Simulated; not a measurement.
Input, command and steps of a relaxation.

```yaml
crystal:
  lattice:
    - [2.6943173448, -2.6338732835, 0.0]
    - [2.6943173448, 2.6338732835, 0.0]
    - [0.0, 0.0, 5.3975177791]
  atoms:
    - { symbol: Be, position: [0.313844523, 0.313844523, 0.0] }
    - { symbol: Be, position: [0.686155477, 0.686155477, 0.0] }
    - { symbol: Be, position: [0.313844523, 0.313844523, 0.5] }
    - { symbol: Be, position: [0.686155477, 0.686155477, 0.5] }
    - { symbol: Ag, position: [0.75, 0.25, 0.25] }
    - { symbol: Ag, position: [0.25, 0.75, 0.75] }
basis:
  ecutwfc: 420
kpoints:
  mp_grid: { grid: [4, 4, 4] }
hamiltonian:
  xc: pbe
scf:
  occupations: { method: gaussian, width: 0.1 }
  lower_state_search: "off"
output:
  forces: true
  stress: true
  eigenvalues: true
relax:
  adjacent_minimum: "off"
  f_tol: 0.04
  max_steps: 70
  cell: { stress_tol: 0.4 }
```

```bash
dft run input.yaml --threads 1 --pin off --max-ram 2560MiB --backend cpu --events-out ev --progress --plain --runs-dir out
```

Level of theory: DFT PBE, scalar-relativistic, plane waves, PAW.

Of 16 frames 10 are shown, positions in Å and forces in eV/Å; the SCF threshold varies from step to step. Steps run on the plane waves of an earlier cell, with a Pulay correction in the pressure. The basis is chosen afresh for the last frame, the zero of the energies, and at times for earlier ones too; energy and pressure step there, also at an unchanged geometry. Here that happened at step 12 (-8 meV/atom, 1.1 GPa); the frames before carry an error of that size.

```xyz
6
Lattice="2.6943 -2.6339 0.0000 2.6943 2.6339 0.0000 0.0000 0.0000 5.3975" Properties=species:S:1:pos:R:3:forces:R:3 pbc="T T T" step=1 free_energy_over_end_meV_per_atom=575.99 pressure_GPa=16.49
Be    1.6912    0.0000    0.0000   -2.3500    0.0000    0.0000
Be    3.6974    0.0000    0.0000    2.3500    0.0000    0.0000
Be    1.6912    0.0000    2.6988   -2.3500    0.0000    0.0000
Be    3.6974    0.0000    2.6988    2.3500    0.0000    0.0000
Ag    2.6943   -1.3169    1.3494    0.0000   -3.4757    0.0000
Ag    2.6943    1.3169    4.0481    0.0000    3.4757    0.0000
6
Lattice="2.9564 -2.4306 0.0000 2.9564 2.4306 0.0000 0.0000 0.0000 5.4321" Properties=species:S:1:pos:R:3:forces:R:3 pbc="T T T" step=3 free_energy_over_end_meV_per_atom=261.56 pressure_GPa=2.24
Be    1.8165    0.0000    0.0000   -0.3082    0.0000    0.0000
Be    4.0962    0.0000    0.0000    0.3082    0.0000    0.0000
Be    1.8165    0.0000    2.7161   -0.3082    0.0000    0.0000
Be    4.0962    0.0000    2.7161    0.3082    0.0000    0.0000
Ag    2.9564   -1.4884    1.3580    0.0000   -1.0434    0.0000
Ag    2.9564    1.4884    4.0741    0.0000    1.0434    0.0000
6
Lattice="3.0654 -2.3013 0.0000 3.0654 2.3013 0.0000 0.0000 0.0000 5.4195" Properties=species:S:1:pos:R:3:forces:R:3 pbc="T T T" step=4 free_energy_over_end_meV_per_atom=172.19 pressure_GPa=-0.32
Be    1.8949    0.0000    0.0000    0.0458    0.0000    0.0000
Be    4.2359    0.0000    0.0000   -0.0458    0.0000    0.0000
Be    1.8949    0.0000    2.7098    0.0458    0.0000    0.0000
Be    4.2359    0.0000    2.7098   -0.0458    0.0000    0.0000
Ag    3.0654   -1.5358    1.3549    0.0000   -0.8053    0.0000
Ag    3.0654    1.5358    4.0646    0.0000    0.8053    0.0000
6
Lattice="3.2650 -2.0603 0.0000 3.2650 2.0603 0.0000 0.0000 0.0000 5.1641" Properties=species:S:1:pos:R:3:forces:R:3 pbc="T T T" step=6 free_energy_over_end_meV_per_atom=28.41 pressure_GPa=1.74
Be    2.1301    0.0000    0.0000   -0.0476    0.0000    0.0000
Be    4.4000    0.0000    0.0000    0.0476    0.0000    0.0000
Be    2.1301    0.0000    2.5820   -0.0476    0.0000    0.0000
Be    4.4000    0.0000    2.5820    0.0476    0.0000    0.0000
Ag    3.2650   -1.6554    1.2910    0.0000   -0.4536    0.0000
Ag    3.2650    1.6554    3.8731    0.0000    0.4536    0.0000
6
Lattice="3.2967 -1.9788 0.0000 3.2967 1.9788 0.0000 0.0000 0.0000 5.2509" Properties=species:S:1:pos:R:3:forces:R:3 pbc="T T T" step=8 free_energy_over_end_meV_per_atom=12.05 pressure_GPa=0.88
Be    2.1891    0.0000    0.0000   -0.1078    0.0000    0.0000
Be    4.4043    0.0000    0.0000    0.1078    0.0000    0.0000
Be    2.1891    0.0000    2.6254   -0.1078    0.0000    0.0000
Be    4.4043    0.0000    2.6254    0.1078    0.0000    0.0000
Ag    3.2967   -1.7577    1.3127    0.0000   -0.1255    0.0000
Ag    3.2967    1.7577    3.9381    0.0000    0.1255    0.0000
6
Lattice="3.2929 -1.9726 0.0000 3.2929 1.9726 0.0000 0.0000 0.0000 5.2849" Properties=species:S:1:pos:R:3:forces:R:3 pbc="T T T" step=9 free_energy_over_end_meV_per_atom=10.44 pressure_GPa=0.10
Be    2.1818    0.0000    0.0000    0.0104    0.0000    0.0000
Be    4.4039    0.0000    0.0000   -0.0104    0.0000    0.0000
Be    2.1818    0.0000    2.6425    0.0104    0.0000    0.0000
Be    4.4039    0.0000    2.6425   -0.0104    0.0000    0.0000
Ag    3.2929   -1.8252    1.3212    0.0000   -0.0044    0.0000
Ag    3.2929    1.8252    3.9637    0.0000    0.0044    0.0000
6
Lattice="3.3025 -1.9614 0.0000 3.3025 1.9614 0.0000 0.0000 0.0000 5.2897" Properties=species:S:1:pos:R:3:forces:R:3 pbc="T T T" step=11 free_energy_over_end_meV_per_atom=10.24 pressure_GPa=0.03
Be    2.1925    0.0000    0.0000    0.0010    0.0000    0.0000
Be    4.4126    0.0000    0.0000   -0.0010    0.0000    0.0000
Be    2.1925    0.0000    2.6448    0.0010    0.0000    0.0000
Be    4.4126    0.0000    2.6448   -0.0010    0.0000    0.0000
Ag    3.3025   -1.8520    1.3224    0.0000   -0.0009    0.0000
Ag    3.3025    1.8520    3.9672    0.0000    0.0009    0.0000
6
Lattice="3.3396 -1.9540 0.0000 3.3396 1.9540 0.0000 0.0000 0.0000 5.2841" Properties=species:S:1:pos:R:3:forces:R:3 pbc="T T T" step=13 free_energy_over_end_meV_per_atom=0.41 pressure_GPa=0.37
Be    2.2199    0.0000    0.0000    0.0077    0.0000    0.0000
Be    4.4594    0.0000    0.0000   -0.0077    0.0000    0.0000
Be    2.2199    0.0000    2.6421    0.0077    0.0000    0.0000
Be    4.4594    0.0000    2.6421   -0.0077    0.0000    0.0000
Ag    3.3396   -1.8551    1.3210    0.0000   -0.0072    0.0000
Ag    3.3396    1.8551    3.9631    0.0000    0.0072    0.0000
6
Lattice="3.3572 -1.9471 0.0000 3.3572 1.9471 0.0000 0.0000 0.0000 5.2870" Properties=species:S:1:pos:R:3:forces:R:3 pbc="T T T" step=14 free_energy_over_end_meV_per_atom=0.09 pressure_GPa=0.02
Be    2.2355    0.0000    0.0000    0.0022    0.0000    0.0000
Be    4.4788    0.0000    0.0000   -0.0022    0.0000    0.0000
Be    2.2355    0.0000    2.6435    0.0022    0.0000    0.0000
Be    4.4788    0.0000    2.6435   -0.0022    0.0000    0.0000
Ag    3.3572   -1.8781    1.3217    0.0000   -0.0077    0.0000
Ag    3.3572    1.8781    3.9652    0.0000    0.0077    0.0000
6
Lattice="3.3669 -1.9392 0.0000 3.3669 1.9392 0.0000 0.0000 0.0000 5.2903" Properties=species:S:1:pos:R:3:forces:R:3 pbc="T T T" step=16 free_energy_over_end_meV_per_atom=0.00 pressure_GPa=0.02
Be    2.2453    0.0000    0.0000   -0.0064    0.0000    0.0000
Be    4.4884    0.0000    0.0000    0.0064    0.0000    0.0000
Be    2.2453    0.0000    2.6451   -0.0064    0.0000    0.0000
Be    4.4884    0.0000    2.6451    0.0064    0.0000    0.0000
Ag    3.3669   -1.9045    1.3226    0.0000   -0.0067    0.0000
Ag    3.3669    1.9045    3.9677    0.0000    0.0067    0.0000
```

The start is a random arrangement. At the end the space group is Cmcm (tolerance 0.05 Å).

The run took 40 s on 1 thread of Arm Neoverse V2, with other jobs on the host, peak memory 0.35 GiB.

The k mesh is coarse.